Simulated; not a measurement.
Method: DFT PBE, scalar-relativistic, plane waves, PAW, and for the lanthanide a 4f-in-core norm-conserving potential. Settings: cutoff 690 eV, Γ-centred meshes spaced at most about 0.3 Å⁻¹, and about 0.25 Å⁻¹ or finer for metals (2π included), Gaussian smearing. No spin polarisation.

Temperature and zero-point effects are left out.

Compare these two cells of Li3Tm, each relaxed at this level.

A.

```cif
data_structure
_symmetry_space_group_name_H-M 'P4/mmm'
_symmetry_Int_Tables_number 123
_cell_length_a 3.4489
_cell_length_b 3.4489
_cell_length_c 7.4822
_cell_angle_alpha 90.000
_cell_angle_beta 90.000
_cell_angle_gamma 90.000
_cell_volume 89.00
loop_
_atom_site_label
_atom_site_type_symbol
_atom_site_symmetry_multiplicity
_atom_site_Wyckoff_symbol
_atom_site_fract_x
_atom_site_fract_y
_atom_site_fract_z
_atom_site_occupancy
Li1 Li 1 c 0.50000 0.50000 0.00000 1
Li2 Li 2 g 0.00000 0.00000 0.21170 1
Tm1 Tm 1 d 0.50000 0.50000 0.50000 1
```

B.

```cif
data_structure
_symmetry_space_group_name_H-M 'P6/mmm'
_symmetry_Int_Tables_number 191
_cell_length_a 5.8224
_cell_length_b 5.8224
_cell_length_c 3.1649
_cell_angle_alpha 90.000
_cell_angle_beta 90.000
_cell_angle_gamma 120.000
_cell_volume 92.92
loop_
_atom_site_label
_atom_site_type_symbol
_atom_site_symmetry_multiplicity
_atom_site_Wyckoff_symbol
_atom_site_fract_x
_atom_site_fract_y
_atom_site_fract_z
_atom_site_occupancy
Li1 Li 3 g 0.50000 0.00000 0.50000 1
Tm1 Tm 1 a 0.00000 0.00000 0.00000 1
```

Question: Which form is favoured at zero pressure, and by what margin per atom?

Answer: A is lower, by 56 meV/atom. A has space group P4/mmm (No. 123), 22.2 Å³/atom and no gap on its mesh; B has space group P6/mmm (No. 191), 23.2 Å³/atom and no gap. Counting all near atoms (those within 1.25 times the shortest distance at each site; a plus sign parts nearer from farther groups; a slash parts the counts of unlike sites), A has Li 8+4/13, Tm 14 and B has Li 10, Tm 14. The denser one is the lower, and pressure would at first widen the difference. Even the lower one lies +0.12 eV/atom against the reference forms of the elements (uncorrected), so neither is stable at this level. In A, Li on a site of symmetry 4/mmm is surrounded by 8 Li at 2.91 Å, 4 Li at 3.45 Å and 2 Tm at 3.74 Å; Li on a site of symmetry 4mm has 4 Li at 2.91 Å, 1 Li at 3.17 Å, 4 Tm at 3.26 Å and 4 Li at 3.45 Å; around Tm lie 8 Li at 3.26 Å, 4 Tm at 3.45 Å and 2 Li at 3.74 Å. In B, Li has 4 Li at 2.91 Å, 2 Li at 3.16 Å and 4 Tm at 3.31 Å; around Tm lie 2 Tm at 3.16 Å and 12 Li at 3.31 Å. Both come from invented guesses. Shaken at random and relaxed again, B came back.

Cells without such a test can be saddle points.

The lanthanide is trivalent by construction, without f bands, f moments or other valences.
